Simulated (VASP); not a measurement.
# BeH2 (Im-3m) in VASP: a series of runs

The runs below take BeH2 through single point, relaxation of cell and atoms, with PBE.

All numbers are computed with VASP 6.6.1; they aren't measurements. Logs are shortened: lines on timing, memory, paths and dates and some standing lists are left out, and cuts for length are marked.

## 1. Starting point

It takes space group Im-3m (No. 229, cubic). The conventional cell has a = 5.983 Å, b = 5.983 Å, c = 5.983 Å, α = 90.00°, β = 90.00°, γ = 90.00°. Be (site symmetry 4/mmm) is surrounded by 4 H at 1.50 Å. H (site symmetry -4m2) is surrounded by 2 Be at 1.50 Å.

The cell was built by a generator and needn't be a form met in nature.

## 2. Single point, PBE

Input file INCAR:

```
  PREC = Accurate
  ENCUT = 520
  EDIFF = 1E-7
  ISMEAR = 0
  SIGMA = 0.1
  LREAL = F
  LASPH = T
  NELM = 80
  ALGO = Fast
  ISIF = 2
  LWAVE = F
  LCHARG = F
  GGA = PE
  NBANDS = 16
```

Input file KPOINTS:

```
regular mesh
0
Gamma
  10 10 10
```

Input file POSCAR:

```
BeH2
1.0
   -2.9915833531      2.9915833531      2.9915833531
    2.9915833531     -2.9915833531      2.9915833531
    2.9915833531      2.9915833531     -2.9915833531
Be H
3 6
Direct
    0.5000000000      0.0000000000      0.5000000000
    0.5000000000      0.5000000000      0.0000000000
    0.0000000000      0.5000000000      0.5000000000
    0.5000000000      0.7500000000      0.2500000000
    0.5000000000      0.2500000000      0.7500000000
    0.2500000000      0.7500000000      0.5000000000
    0.7500000000      0.2500000000      0.5000000000
    0.2500000000      0.5000000000      0.7500000000
    0.7500000000      0.5000000000      0.2500000000
```

Potentials or basis: VASP PAW PBE potentials, release 64 (Be, H).

Started as:

```console
$ cat potpaw_PBE.64/Be/POTCAR potpaw_PBE.64/H/POTCAR > POTCAR
$ mpirun -np 1 vasp_std > vasp.out
```

OUTCAR:

```text
PREC = Accurate
   ENCUT = 520
   EDIFF = 1E-7
   ISMEAR = 0
   LREAL = F
   LASPH = T
   NELM = 80
   ISIF = 2
   GGA = PE

 ion  position               nearest neighbor table
   1  0.500  0.000  0.500-   4 1.50   5 1.50   6 1.50   7 1.50
   2  0.500  0.500  0.000-   4 1.50   5 1.50   8 1.50   9 1.50
   3  0.000  0.500  0.500-   6 1.50   7 1.50   8 1.50   9 1.50
   4  0.500  0.750  0.250-   1 1.50   2 1.50
   5  0.500  0.250  0.750-   1 1.50   2 1.50
   6  0.250  0.750  0.500-   1 1.50   3 1.50
   7  0.750  0.250  0.500-   1 1.50   3 1.50
   8  0.250  0.500  0.750-   2 1.50   3 1.50
   9  0.750  0.500  0.250-   2 1.50   3 1.50

  LATTYP: Found a body centered cubic cell.
 ALAT       =     5.9831667062

  Lattice vectors:

 A1 = (  -2.9915833531,   2.9915833531,   2.9915833531)
 A2 = (   2.9915833531,  -2.9915833531,   2.9915833531)
 A3 = (   2.9915833531,   2.9915833531,  -2.9915833531)

Analysis of symmetry for initial positions (statically):
=====================================================================
 Subroutine PRICEL returns:
 Original cell was already a primitive cell.

 Routine SETGRP: Setting up the symmetry group for a
 body centered cubic supercell.

 Subroutine GETGRP returns: Found 48 space group operations
 (whereof 48 operations were pure point group operations)
 out of a pool of 48 trial point group operations.

The static configuration has the point symmetry O_h .

Analysis of symmetry for dynamics (positions and initial velocities):
=====================================================================
 Subroutine PRICEL returns:
 Original cell was already a primitive cell.

 Routine SETGRP: Setting up the symmetry group for a
 body centered cubic supercell.

 Subroutine GETGRP returns: Found 48 space group operations
 (whereof 48 operations were pure point group operations)
 out of a pool of 48 trial point group operations.

The dynamic configuration has the point symmetry O_h .

 Subroutine INISYM returns: Found 48 space group operations
 (whereof 48 operations are pure point group operations),
 and found     1 'primitive' translations

----------------------------------------------------------------------------------------

                                     Primitive cell

  volume of cell :     107.0935

  direct lattice vectors                    reciprocal lattice vectors
    -2.991583353  2.991583353  2.991583353     0.000000000  0.167135574  0.167135574
     2.991583353 -2.991583353  2.991583353     0.167135574  0.000000000  0.167135574
     2.991583353  2.991583353 -2.991583353     0.167135574  0.167135574  0.000000000

  length of vectors
     5.181574363  5.181574363  5.181574363     0.236365395  0.236365395  0.236365395

  position of ions in fractional coordinates (direct lattice)
     0.500000000  0.000000000  0.500000000
     0.500000000  0.500000000  0.000000000
     0.000000000  0.500000000  0.500000000
     0.500000000  0.750000000  0.250000000
     0.500000000  0.250000000  0.750000000
     0.250000000  0.750000000  0.500000000
     0.750000000  0.250000000  0.500000000
     0.250000000  0.500000000  0.750000000
     0.750000000  0.500000000  0.250000000

  ion indices of the primitive-cell ions
   primitive index   ion index
                 1           1
                 2           2
                 3           3
                 4           4
                 5           5
                 6           6
                 7           7
                 8           8
                 9           9

----------------------------------------------------------------------------------------

 KPOINTS: regular mesh

Automatic generation of k-mesh.
 Grid dimensions read from file:
 generate k-points for:   10   10   10

 Generating k-lattice:

  Cartesian coordinates                     Fractional coordinates (reciprocal lattice)
     0.000000000  0.016713557  0.016713557     0.100000000  0.000000000  0.000000000
     0.016713557  0.000000000  0.016713557     0.000000000  0.100000000  0.000000000
     0.016713557  0.016713557  0.000000000     0.000000000  0.000000000  0.100000000

  Length of vectors
     0.023636540  0.023636540  0.023636540

  Shift w.r.t. Gamma in fractional coordinates (k-lattice)
     0.000000000  0.000000000  0.000000000

 Subroutine IBZKPT returns following result:
 ===========================================

 Found     47 irreducible k-points:

 Following reciprocal coordinates:
            Coordinates               Weight
  0.000000  0.000000  0.000000      1.000000
  0.100000  0.000000  0.000000     12.000000
  0.200000  0.000000  0.000000     12.000000
  0.300000  0.000000  0.000000     12.000000
  0.400000  0.000000  0.000000     12.000000
  0.500000  0.000000  0.000000      6.000000
[... 16 lines left out ...]
  0.300000  0.300000  0.100000      8.000000
 -0.300000  0.300000  0.100000     24.000000
 [... further k-points ...]
[... 82 lines left out ...]
      6      -2.9630      2.00000
[... 8 lines left out ...]
     15       6.3169      0.00000
     16       6.3169      0.00000

 k-point     2 :       0.1000    0.0000    0.0000
  band No.  band energies     occupation
      1      -8.5965      2.00000
      2      -5.2372      2.00000
      3      -5.0435      2.00000
      4      -5.0369      2.00000
      5      -2.9434      2.00000
      6      -2.7678      2.00000
[... 8 lines left out ...]
     15       6.0262      0.00000
     16       6.3938      0.00000

 k-point     3 :       0.2000    0.0000    0.0000
  band No.  band energies     occupation
      1      -8.4424      2.00000
      2      -5.7018      2.00000
      3      -5.0780      2.00000
      4      -5.0548      2.00000
      5      -2.8879      2.00000
      6      -2.3458      2.00000
[... 8 lines left out ...]
     15       6.7455      0.00000
     16       6.8373      0.00000

 k-point     4 :       0.3000    0.0000    0.0000
  band No.  band energies     occupation
      1      -8.1950      2.00000
      2      -6.2368      2.00000
      3      -5.1197      2.00000
      4      -5.0776      2.00000
      5      -2.8103      2.00000
      6      -1.9052      2.00000
[... 8 lines left out ...]
     15       7.4902      0.00000
     16       7.8971      0.00000

 k-point     5 :       0.4000    0.0000    0.0000
  band No.  band energies     occupation
      1      -7.8818      2.00000
      2      -6.7409      2.00000
      3      -5.1528      2.00000
      4      -5.0966      2.00000
      5      -2.7398      2.00000
      6      -1.5747      2.00000
[... 8 lines left out ...]
     15       8.3551      0.00000
     16       8.5528      0.00000

 k-point     6 :       0.5000    0.0000    0.0000
  band No.  band energies     occupation
      1      -7.6635      2.00000
      2      -7.0254      2.00000
      3      -5.1654      2.00000
      4      -5.1041      2.00000
      5      -2.7110      2.00000
      6      -1.4503      2.00000
[... 8 lines left out ...]
     15       8.7588      0.00000
     16       8.8259      0.00000
[... 267 lines left out ...]
 k-point    21 :       0.3000    0.2000    0.1000
  band No.  band energies     occupation
      1      -7.4992      2.00000
      2      -6.9300      2.00000
      3      -6.3386      2.00000
      4      -3.7192      2.00000
      5      -2.8273      2.00000
      6      -1.7776      2.00000
[... 8 lines left out ...]
     15       7.7150      0.00000
     16      10.4008      0.00000

 k-point    22 :      -0.2000    0.2000    0.1000
  band No.  band energies     occupation
      1      -8.3909      2.00000
      2      -5.7583      2.00000
      3      -5.0937      2.00000
      4      -5.0821      2.00000
      5      -3.2107      2.00000
      6      -1.9297      2.00000
[... 8 lines left out ...]
     15       6.9557      0.00000
     16       7.0235      0.00000

 k-point    23 :       0.3000    0.3000    0.1000
  band No.  band energies     occupation
      1      -7.1881      2.00000
      2      -7.1881      2.00000
      3      -6.4896      2.00000
      4      -3.2312      2.00000
      5      -3.2312      2.00000
      6      -1.7357      2.00000
[... 8 lines left out ...]
     15       7.3100      0.00000
     16      11.0083      0.00000

 k-point    24 :      -0.3000    0.3000    0.1000
  band No.  band energies     occupation
      1      -8.1445      2.00000
      2      -6.2454      2.00000
      3      -5.1373      2.00000
      4      -5.1049      2.00000
      5      -3.2116      2.00000
      6      -1.4476      2.00000
[... 8 lines left out ...]
     15       7.8199      0.00000
     16       7.8431      0.00000

 [... further k-points ...]
[... 5 lines left out ...]
  --------------------------------------------------------------------------------------
  -------------------------------------------------------------------------------------
  Total       -0.0464819     -0.0464819     -0.0464819     -0.0000000      0.0000000     -0.0000000
  in kB       -0.6953941     -0.6953941     -0.6953941     -0.0000000      0.0000000     -0.0000000
  external PRESSURE =      -0.6953941 kB  Pullay stress =       0.0000000 kB

 VOLUME and BASIS-vectors are now :
 -----------------------------------------------------------------------------
  energy-cutoff  :      520.00
  volume of cell :      107.09
      direct lattice vectors                 reciprocal lattice vectors
    -2.991583353  2.991583353  2.991583353     0.000000000  0.167135574  0.167135574
     2.991583353 -2.991583353  2.991583353     0.167135574  0.000000000  0.167135574
     2.991583353  2.991583353 -2.991583353     0.167135574  0.167135574  0.000000000

 POSITION                                       TOTAL-FORCE (eV/Angst)
 -----------------------------------------------------------------------------------
      0.00000      2.99158      0.00000         0.000000      0.000000     -0.000000
      0.00000      0.00000      2.99158         0.000000      0.000000     -0.000000
      2.99158      0.00000      0.00000         0.000000      0.000000     -0.000000
      1.49579     -0.00000      2.99158        -0.000000      0.000000     -0.000000
      1.49579      2.99158      0.00000         0.000000     -0.000000      0.000000
      2.99158     -0.00000      1.49579        -0.000000      0.000000      0.000000
     -0.00000      2.99158      1.49579        -0.000000     -0.000000     -0.000000
      2.99158      1.49579      0.00000        -0.000000      0.000000      0.000000
     -0.00000      1.49579      2.99158         0.000000      0.000000      0.000000
 -----------------------------------------------------------------------------------
    total drift:                                0.000000     -0.000000      0.000000

  FREE ENERGIE OF THE ION-ELECTRON SYSTEM (eV)
  ---------------------------------------------------
  free  energy   TOTEN  =       -27.4906212542 eV

  energy  without entropy=      -27.4852879779  energy(sigma->0) =      -27.48795462
```

Run time: 58 s. Hardware: 1 thread of AMD EPYC 9R45 (Zen 5), shared host; peak memory 0.23 GiB.

Results:

```yaml
Free_energy: -27.4906 eV
Pressure: -0.1 GPa
Band_gap_on_the_k_mesh: none (metal or under the smearing width)
```

Levels at points of the mesh, in eV from the Fermi level:
```csv
k point,band 3,band 4,band 5,band 6,band 7,band 8,band 9,band 10
"(0.00, 0.00, 0.00)",-5.31,-5.31,-3.24,-3.24,2.45,2.45,2.45,4.21
"(0.50, 0.00, 0.00)",-5.45,-5.38,-2.99,-1.73,0.53,1.56,2.76,3.59
"(0.50, 0.50, 0.50)",-5.64,-5.64,-5.64,0.35,1.48,2.31,2.31,2.31
```

## 3. Relaxation of cell and atoms, PBE

This run uses another cell than the first one, of 11.97 Å³/atom, 1.006 times its volume.

Input file INCAR:

```
SYSTEM = BeH2
PREC = Accurate
ENCUT = 600
EDIFF = 1E-6
ISMEAR = 0
SIGMA = 0.1
LREAL = .FALSE.
LASPH = .TRUE.
NELM = 60
ALGO = Fast
ISIF = 3
LWAVE = .FALSE.
LCHARG = .FALSE.
GGA = PE
IBRION = 2
NSW = 100
EDIFFG = -0.01
```

Input file KPOINTS:

```
Automatic mesh
0
G
  10 10 10
  0 0 0
```

POSCAR: that of step 2 with these lines changed.

```diff
@@ -2,5 +2,5 @@
 1.0
-   -2.9915833531      2.9915833531      2.9915833531
-    2.9915833531     -2.9915833531      2.9915833531
-    2.9915833531      2.9915833531     -2.9915833531
+   -2.9978160049      2.9978160049      2.9978160049
+    2.9978160049     -2.9978160049      2.9978160049
+    2.9978160049      2.9978160049     -2.9978160049
 Be H
```

Potentials or basis: VASP PAW PBE potentials, release 64 (Be, H).

Started as:

```console
$ cat potpaw_PBE.64/Be/POTCAR potpaw_PBE.64/H/POTCAR > POTCAR
$ mpirun -np 1 vasp_std > vasp.out
```

It took 58 s on 1 thread of AMD EPYC 9R45 (Zen 5), shared host; peak memory 0.26 GiB.

The run converged. Its results:

| Item | Value |
| --- | --- |
| Free energy | -27.4935 eV |
| Relaxed volume | 11.95 Å³/atom |
| Relaxed cell | a = 5.189 Å, b = 5.189 Å, c = 5.189 Å, α = 109.47°, β = 109.47°, γ = 109.47° |
| Space group after relaxing (to 0.05 Å) | Im-3m (No. 229) |
| Energy gained by relaxing | 0.0 meV/atom |
| Ionic steps | 2 |
| Pressure after relaxing | -0.1 GPa |
| Band gap on the k mesh | none (metal or under the smearing width) |

The path:
```
step  energy change (eV)  largest force (eV/Å)  pressure (GPa)  volume (Å³)
   1              0.0000                0.0000           -0.18       107.76
   2             -0.0002                0.0000           -0.12       107.56
```

Final structure:
```
Be H
1.0
    -2.99589    2.99589    2.99589
     2.99589   -2.99589    2.99589
     2.99589    2.99589   -2.99589
Be H
3 6
Direct
  0.50000 0.00000 0.50000
  0.50000 0.50000 0.00000
  0.00000 0.50000 0.50000
  0.50000 0.75000 0.25000
  0.50000 0.25000 0.75000
  0.25000 0.75000 0.50000
  0.75000 0.25000 0.50000
  0.25000 0.50000 0.75000
  0.75000 0.50000 0.25000
```

Levels at points of the mesh, in eV from the Fermi level:
```tsv
k point	band 4	band 5	band 6	band 7	band 8	band 9
(0.00, 0.00, 0.00)	-5.30	-3.25	-3.25	2.45	2.45	2.45
(0.50, 0.00, 0.00)	-5.38	-2.99	-1.74	0.54	1.56	2.74
(0.50, 0.50, 0.50)	-5.63	-5.63	0.34	1.47	2.30	2.30
```

## 4. Single point, PBE

This run uses another cell than the first one, of 11.97 Å³/atom, 1.006 times its volume.

Input file INCAR:

```
PREC     = Accurate       # precision mode
ENCUT    = 520            # plane-wave cutoff, eV
EDIFF    = 1E-6           # SCF threshold, eV
ISMEAR   = 0              # smearing method
SIGMA    = 0.1            # smearing width, eV
LREAL    = F              # projectors in reciprocal space
LASPH    = T              # aspherical terms in the spheres
NELM     = 100            # most SCF steps
ALGO     = Fast           # electronic algorithm
ISIF     = 2              # what is computed and relaxed
LWAVE    = F              # write WAVECAR
LCHARG   = T              # write CHGCAR
GGA      = PE             # functional
LELF     = T              # ELF
LVHAR    = T            
NBANDS   = 16             # bands
```

Input file KPOINTS:

```
Automatic mesh
0
Gamma
  6 6 6
```

POSCAR is that of step 3.

Started as:

```console
$ cat potpaw_PBE.64/Be/POTCAR potpaw_PBE.64/H/POTCAR > POTCAR
$ mpirun -np 1 vasp_std > vasp.out
```

Run time: 19 s. Hardware: 1 thread of AMD EPYC 9R45 (Zen 5), shared host; peak memory 0.2 GiB.

Results (log left out):

| Property | Result |
| --- | --- |
| Free energy | -27.4923 eV |
| Pressure | -0.2 GPa |
| Band gap on the k mesh | none (metal or under the smearing width) |

Levels at points of the mesh, in eV from the Fermi level:
```tsv
k point	band 4	band 5	band 6	band 7	band 8	band 9
(0.00, 0.00, 0.00)	-5.30	-3.25	-3.25	2.44	2.44	2.44
(0.50, 0.00, 0.00)	-5.37	-2.99	-1.73	0.54	1.56	2.73
(0.50, 0.50, 0.50)	-5.62	-5.62	0.34	1.47	2.30	2.30
```

## 5. Relaxation of cell and atoms, PBE

This run uses another cell than the first one, of 6.05 Å³/atom, 0.508 times its volume.

Input file INCAR:

```
PREC     = Accurate       # precision mode
ENCUT    = 600            # plane-wave cutoff, eV
EDIFF    = 1E-6           # SCF threshold, eV
ISMEAR   = 0              # smearing method
SIGMA    = 0.1            # smearing width, eV
LREAL    = False          # projectors in reciprocal space
LASPH    = True           # aspherical terms in the spheres
NELM     = 100            # most SCF steps
ALGO     = Fast           # electronic algorithm
ISIF     = 3              # what is computed and relaxed
LWAVE    = False          # write WAVECAR
LCHARG   = False          # write CHGCAR
GGA      = PE             # functional
IBRION   = 2              # ionic algorithm
NSW      = 90             # ionic steps
EDIFFG   = -0.04          # ionic threshold
```

Input file KPOINTS:

```
regular mesh
0
Gamma
  6 6 6
```

POSCAR: that of step 4 with these lines changed.

```diff
@@ -2,5 +2,5 @@
 1.0
-   -2.9978160049      2.9978160049      2.9978160049
-    2.9978160049     -2.9978160049      2.9978160049
-    2.9978160049      2.9978160049     -2.9978160049
+   -2.3876557600      2.3876557600      2.3876557600
+    2.3876557600     -2.3876557600      2.3876557600
+    2.3876557600      2.3876557600     -2.3876557600
 Be H
```

Started as:

```console
$ cat potpaw_PBE.64/Be/POTCAR potpaw_PBE.64/H/POTCAR > POTCAR
$ mpirun -np 1 vasp_std > vasp.out
```

Wall time 40 s (1 thread of AMD EPYC 9R45 (Zen 5), shared host); peak memory 0.17 GiB.

It converged, with:

| Item | Value |
| --- | --- |
| Free energy | -27.3879 eV |
| Relaxed volume | 11.80 Å³/atom |
| Relaxed cell | a = 5.167 Å, b = 5.167 Å, c = 5.167 Å, α = 109.47°, β = 109.47°, γ = 109.47° |
| Space group after relaxing (to 0.05 Å) | Im-3m (No. 229) |
| Energy gained by relaxing | 645.9 meV/atom |
| Ionic steps | 5 |
| Pressure after relaxing | -0.1 GPa |
| Band gap on the k mesh | none (metal or under the smearing width) |

The path:
```csv
step,energy change (eV),largest force (eV/Å),pressure (GPa),volume (Å³)
1,0.0000,0.0000,58.51,54.45
2,-4.2659,0.0000,20.00,73.78
3,-5.6464,0.0000,4.67,93.75
4,-5.8052,0.0000,0.95,103.16
5,-5.8127,0.0000,-0.15,106.18
```

Final structure:
```xyz
9
Lattice="-2.9831 2.9831 2.9831 2.9831 -2.9831 2.9831 2.9831 2.9831 -2.9831" Properties=species:S:1:pos:R:3 pbc="T T T"
Be    0.0000    2.9831    0.0000
Be    0.0000    0.0000    2.9831
Be    2.9831    0.0000    0.0000
H     1.4915    0.0000    2.9831
H     1.4915    2.9831    0.0000
H     2.9831    0.0000    1.4915
H     0.0000    2.9831    1.4915
H     2.9831    1.4915    0.0000
H     0.0000    1.4915    2.9831
```

Levels at points of the mesh, in eV from the Fermi level:
```csv
k point,band 2,band 3,band 4,band 5,band 6,band 7,band 8,band 9,band 10,band 11
"(0.00, 0.00, 0.00)",-5.30,-5.30,-5.30,-3.21,-3.21,2.48,2.48,2.48,4.26,5.12
"(0.50, 0.00, 0.00)",-7.31,-5.44,-5.37,-2.97,-1.69,0.55,1.58,2.82,3.65,3.83
"(0.50, 0.50, 0.50)",-7.10,-5.64,-5.64,-5.64,0.38,1.55,2.34,2.34,2.34,6.25
```

Caveat: the volume moved by over 15 % at a fixed basis, so the end points are rough.

## 6. Overview

```tsv
task	cell	k mesh	cutoff (eV)	gap on the mesh (eV)	pressure (GPa)	relaxed volume (Å³/atom)
single point	Im-3m, 11.9 Å³/atom	10 × 10 × 10	520	none	-0.1	-
relaxation of cell and atoms	relaxed	10 × 10 × 10	600	none	-0.1	11.95
single point	Im-3m, 11.97 Å³/atom	6 × 6 × 6	520	none	-0.2	-
relaxation of cell and atoms	relaxed	6 × 6 × 6	600	none	-0.1	11.80
```

Alike in all rows: level PBE; potentials or basis VASP PAW PBE potentials, release 64 (Be, H); no spin polarisation; smearing gaussian 0.1 eV.

Caveats: the volume moved by over 15 % at a fixed basis, so the end points are rough (some runs).

Total energies depend on the potentials used, so only differences within one code and one set of settings carry meaning.
